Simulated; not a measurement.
## Every step of a relaxation of YSb (zincblende type)

DFT, PBE, PAW with the program's default frozen-core files, scalar-relativistic; a Γ-centred 11×11×11 k mesh, Fermi–Dirac smearing of 0.05 eV, no spin polarisation. The run relaxes cell and atoms at a target pressure of 1.5 GPa.

Command: `dft run input.yaml --threads 1 --pin off --max-ram 3584MiB --backend cpu --events-out ev --progress --plain --runs-dir out` It took 41 s on 1 thread of Arm Neoverse V2 (shared host), peak memory 0.42 GiB.

```yaml
crystal:
  lattice:
    - [0.0, 3.2605342607, 3.2605342607]
    - [3.2605342607, 0.0, 3.2605342607]
    - [3.2605342607, 3.2605342607, 0.0]
  atoms:
    - { symbol: "Y", position: [0.0, 0.0, 0.0] }
    - { symbol: Sb, position: [0.25, 0.25, 0.25] }
kpoints:
  mp_grid: { grid: [11, 11, 11] }
scf:
  occupations: { method: fermi_dirac, width: 0.05 }
hamiltonian:
  xc: pbe
  pseudopotentials: { kind: paw }
output:
  forces: true
  stress: true
  eigenvalues: true
relax:
  f_tol: 0.005
  max_steps: 40
  cell: { p_target: 1.5, stress_tol: 0.03 }
```

Each step lists its enthalpy F + pV a cell above the last geometry, the pressure, the cell vectors (Å), and Cartesian positions (Å) with forces (eV/Å).

The first step:

```
step 1  dH = 282.71 meV  P = 10.36 GPa
  cell 0.0000 3.2605 3.2605  3.2605 0.0000 3.2605  3.2605 3.2605 0.0000
  Y 0.0000 0.0000 0.0000   0.0000 0.0000 0.0000
  Sb 1.6303 1.6303 1.6303   0.0000 0.0000 0.0000
```

Spin–orbit coupling is left out, which matters for the heavy atoms.

The symmetry of the start is kept and no stability test is made, so the end need not be the stable phase.

Question: Where does the relaxation end, and by which steps?

Answer: After 4 geometries, with conventional a, b, c = 6.865, 6.865, 6.865 Å, at 40.442 Å³/atom (+16.67 % against the start) in space group F-43m, with a shortest distance of 2.973 Å. The further steps:
```
step 2  dH = 1.38 meV  P = 2.01 GPa
  cell 0.0000 3.4195 3.4195  3.4195 0.0000 3.4195  3.4195 3.4195 0.0000
  Y 0.0000 0.0000 0.0000   0.0000 0.0000 0.0000
  Sb 1.7097 1.7097 1.7097   0.0000 0.0000 0.0000
step 3  dH = 0.03 meV  P = 1.59 GPa
  cell 0.0000 3.4302 3.4302  3.4302 0.0000 3.4302  3.4302 3.4302 0.0000
  Y 0.0000 0.0000 0.0000   0.0000 0.0000 0.0000
  Sb 1.7151 1.7151 1.7151   0.0000 0.0000 0.0000
step 4  dH = 0.00 meV  P = 1.50 GPa
  cell 0.0000 3.4325 3.4325  3.4325 0.0000 3.4325  3.4325 3.4325 0.0000
  Y 0.0000 0.0000 0.0000   0.0000 0.0000 0.0000
  Sb 1.7163 1.7163 1.7163   0.0000 0.0000 0.0000
step 5  dH = -0.81 meV  P = 1.51 GPa  (same geometry on a basis chosen anew; earlier energies don't compare to the last digit)
  cell 0.0000 3.4325 3.4325  3.4325 0.0000 3.4325  3.4325 3.4325 0.0000
  Y 0.0000 0.0000 0.0000   0.0000 0.0000 0.0000
  Sb 1.7163 1.7163 1.7163   0.0000 0.0000 0.0000
```
